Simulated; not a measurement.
input.yaml

```yaml
crystal:
  lattice:
    - [0.0, 2.2343189083, 2.2343189083]
    - [2.2343189083, 0.0, 2.2343189083]
    - [2.2343189083, 2.2343189083, 0.0]
  atoms:
    - { symbol: Ce, position: [0.0, 0.0, 0.0] }
hamiltonian:
  xc: lda
  pseudopotentials:
    kind: paw
    paw:
      Ce: "pseudopotentials/Ce.paw"
basis:
  ecutwfc: 420
  fft_grid_basis: typed
kpoints:
  mp_grid: { grid: [16, 16, 16], shift: [0, 0, 0] }
magnetization:
  spin_polarized: false
scf:
  occupations: { method: fermi_dirac, width: 0.1 }
output:
  stress: true
```

Output

```
Warning: the record states the generating functional pbe (its physics header spells it `PBE`), which answers neither for hamiltonian.xc's functional nor for the lda family's — results may be inconsistent (PPs are generated against a specific XC)
band count auto-derived: 16 (N_el = 12.0; filled up to band 6; 10 by the electrons, moments and atoms)
Engine: dft, x86_64-unknown-linux-gnu
Pseudopotentials: kind: paw
Pseudopotential: Ce, paw, valence charge 12, recommended cutoff 420 eV (normal) 
Functional definition: SPW92
  exchange = slater_x
  correlation = pw_c
Crystal: 1 atoms, lattice volume = 22.308 Å³
Basis set: ecut = 420 eV, 411 PW (Γ)
Bands: 16, of which v1, the nominal top of the filled ones, is band 6 counted from 1 (5 counted from 0)
Symmetry: 48 space group operations
Space group: Fm-3m (ITA 225), of the structure as read, at distance tolerance 2.8e-5 Å
k-points: 145 of 4096
Non-local potential: Ce, projectors of the file, l = 0: 3, l = 1: 2, l = 2: 2, l = 3: 3
PAW form: soft (Blöchl's): semilocal exchange-correlation on the pseudo side does not see the compensation charge
PAW frozen core: Ce, regenerated for the run's functional, and the local potential with it (the file was generated under x = pbe(κ = 0.804, μ = 0.2195149727645171), c = pbe(β = 0.06672455060314922))
PAW one-centre angular grid: Ce, 590 points (default); XC on 64 Gauss nodes
Initial density: superposition of atomic densities (neutral atoms: chi_scale 0, normalization atom), corrected by the library's trained network
Initial wavefunctions: pseudopotential atomic-orbital guess
Functional: x = slater, c = lda
SCF iter   1: F=—  HF=-6397.690681 eV  |F-HF|=—  |Δ(HF+E_count)|=         —  Δρ=1.57e-2  dr2=3.28e-2  ethr=1.77e-3  ⟨swp⟩=5.7  Hψ=13551  notcnv=0
SCF iter   2: F=—  HF=-6397.688026 eV  |F-HF|=—  |Δ(HF+E_count)|=   2.66e-3  Δρ=9.70e-3  dr2=1.39e-2  ethr=2.73e-4  ⟨swp⟩=2.0  Hψ=3803  notcnv=0
SCF iter   3: F=—  HF=-6397.685940 eV  |F-HF|=—  |Δ(HF+E_count)|=   2.09e-3  Δρ=1.03e-3  dr2=1.93e-4  ethr=1.16e-4  ⟨swp⟩=2.0  Hψ=2826  notcnv=0
SCF iter   4: F=—  HF=-6397.685886 eV  |F-HF|=—  |Δ(HF+E_count)|=   5.35e-5  Δρ=1.24e-4  dr2=4.05e-6  ethr=1.61e-6  ⟨swp⟩=2.2  Hψ=2912  notcnv=0
SCF iter   5: F=—  HF=-6397.685888 eV  |F-HF|=—  |Δ(HF+E_count)|=   1.29e-6  Δρ=1.11e-5  dr2=1.23e-8  ethr=3.38e-8  ⟨swp⟩=2.4  Hψ=3154  notcnv=0
SCF iter   6: F=-6397.685888 eV  HF=-6397.685888 eV  |F-HF|=5.58e-10  |Δ(HF+E_count)|=   8.27e-9  Δρ=2.06e-6  dr2=7.88e-10  ethr=1.02e-10  ⟨swp⟩=2.9  Hψ=7700  notcnv=0
SCF 1 converged in 6 iterations: F = -6397.685888 eV  dr2 = 7.88e-10
SCF converged after 6 iterations
Free energy (F): -6397.685888 eV
Harris-Foulkes:  -6397.685888 eV  (|F-HF|=5.58e-10)
Internal energy: -6397.611969 eV  (E = F + TS)
E sigma→0 (E₀):  -6397.648929 eV
Entropy (-TS):   -0.073918 eV (-73.918 meV/atom)
Fermi energy:    19.484585 eV
--- Per-component energies (eV) ---
  E_band       = 57.493015
  E_kinetic    = 377.838836
  E_local      = -234.664117  (includes V_loc(G=0)·N_el)
  E_nonlocal   = -34.518557
  E_hartree    = 84.768896
  E_xc         = -224.114861
  E_vxc        = -250.745373  (∫ρ·V_xc dr)
  E_paw        = -5303.617701  (= ΣΔE_a)
  E_vpaw       = 30.044056  (= ΣTr[D̂ρ^β])
  E_aug_tail   = 0.000000  (compensation charges beyond the density's cutoff)
  E_ewald      = -1063.739816
  E_core_change = 0.435350  (= ΣΔE_core)
  E_smearing   = -0.073918  (= −TS)
  E_closure    = 0.000000  (closes the sum)
  Σ components = -6397.685888   (vs F -6397.685888, Δ=0.00e0)
--- Stress (GPa, compression-positive) ---
        2.323787      -0.000000       0.000000
       -0.000000       2.323787       0.000000
        0.000000       0.000000       2.323787
  P = ⅓ Tr σ = 2.3238 GPa (23.238 kbar)
```

The f occupation was not exhaustively searched.

The run behind this needed 0.92 s (wall time) on 4 threads (processor not recorded). The program was a development build.
